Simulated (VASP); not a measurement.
A run of VASP 6.6.1 is set up as follows.

POSCAR

```
CdI2
1.0
    2.1252724251      1.2270266067      6.4793882750
   -2.1252724251      1.2270266067      6.4793882750
    0.0000000000     -2.4540532135      6.4793882750
Cd I
1 2
Direct
    0.0000000000      0.0000000000      0.0000000000
    0.2468262271      0.2468262271      0.2468262271
    0.7531737729      0.7531737729      0.7531737729
```

File INCAR.step1:

```
SYSTEM = CdI2
PREC     = Accurate       ! precision mode
ENCUT    = 520            ! plane-wave cutoff, eV
ISMEAR   = 0              ! smearing method
SIGMA    = 0.01           ! smearing width, eV
LREAL    = .False.        ! projectors in reciprocal space
LASPH    = .True.         ! aspherical terms in the spheres
NELM     = 100            ! most SCF steps
NBANDS   = 20             ! bands
GGA      = PE             ! functional
ALGO     = Normal         ! electronic algorithm
EDIFF    = 1E-4           ! SCF threshold, eV
LWAVE    = .True.         ! write WAVECAR
LCHARG   = .False.        ! write CHGCAR
```

INCAR.step2

```
SYSTEM = CdI2
PREC     = Accurate       ! precision mode
ENCUT    = 520            ! plane-wave cutoff, eV
EDIFF    = 1E-6           ! SCF threshold, eV
ISMEAR   = 0              ! smearing method
SIGMA    = 0.01           ! smearing width, eV
LREAL    = .False.        ! projectors in reciprocal space
LASPH    = .True.         ! aspherical terms in the spheres
NELM     = 100            ! most SCF steps
ALGO     = Normal         ! electronic algorithm
ISIF     = 2              ! what is computed and relaxed
LWAVE    = .False.        ! write WAVECAR
LCHARG   = .False.        ! write CHGCAR
METAGGA  = R2SCAN         ! meta-GGA
LMIXTAU  = .True.       
NBANDS   = 20             ! bands
ISTART   = 1
```

Contents of KPOINTS:

```
Automatic mesh
0
Gamma
  8 8 8
  0 0 0
```

Potentials or basis: VASP PAW PBE potentials, release 64 (Cd, I).

Command:

```bash
$ cat potpaw_PBE.64/Cd/POTCAR potpaw_PBE.64/I/POTCAR > POTCAR
$ cp INCAR.step1 INCAR
$ mpirun -np 1 vasp_std > vasp.out
$ cp INCAR.step2 INCAR
$ mpirun -np 1 vasp_std > vasp.out
```

Task: What does it give for the pressure?

Result: 2.3 GPa.

Task: Estimate the band gap on the k mesh.

Result: 2.21 eV, indirect (least direct gap 2.34 eV).

Stress tensor (GPa, compression positive):
```
1.91 0.00 0.00
0.00 1.91 0.00
0.00 0.00 3.18
```

Caveat: the PAW data sets were made with another functional, which shifts forces and pressure a little; spin-orbit coupling is left out, which moves the levels of the heavy elements. A k mesh can miss the band edges.

Timing: the r2SCAN single point behind this (3 atoms in its input) needed 16 min on one MPI rank of Intel Xeon Platinum 8559C (Emerald Rapids). The host was shared with other jobs, which can slow a run.
